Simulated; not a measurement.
# Ag, omega (AlB2-type): geometry optimisation

These are results of DFT, RPBE, plane waves (420 eV) with PAW, scalar-relativistic, not measurements. The PAW files were generated under PBE, with cores re-solved for the functional.

k-point mesh 8×8×11, Fermi-Dirac smearing 0.1 eV, no spin polarisation. Cell and atoms relax.

Starting structure:

```
CELL_PARAMETERS angstrom
4.58504 0.00000 0.00000
-2.29252 3.97076 0.00000
0.00000 0.00000 2.81063
ATOMIC_POSITIONS crystal
Ag 0.00000 0.00000 0.00000
Ag 0.33333 0.66667 0.50000
Ag 0.66667 0.33333 0.50000
```

**Question.** What cell does the relaxation end in?

**Answer.** P6/mmm with a = 4.799 Å, c = 2.877 Å (c/a = 0.599); 19.12 Å³ per atom against 17.06 at the start (12.1 %).

**Question.** How much energy does the relaxation gain?

**Answer.** 66.9 meV per atom.

Timing: the RPBE relaxation behind this (3 atoms in its input) needed 32 s of wall time on 2 threads of Arm Neoverse N1. The host was shared, and the program was a development build.
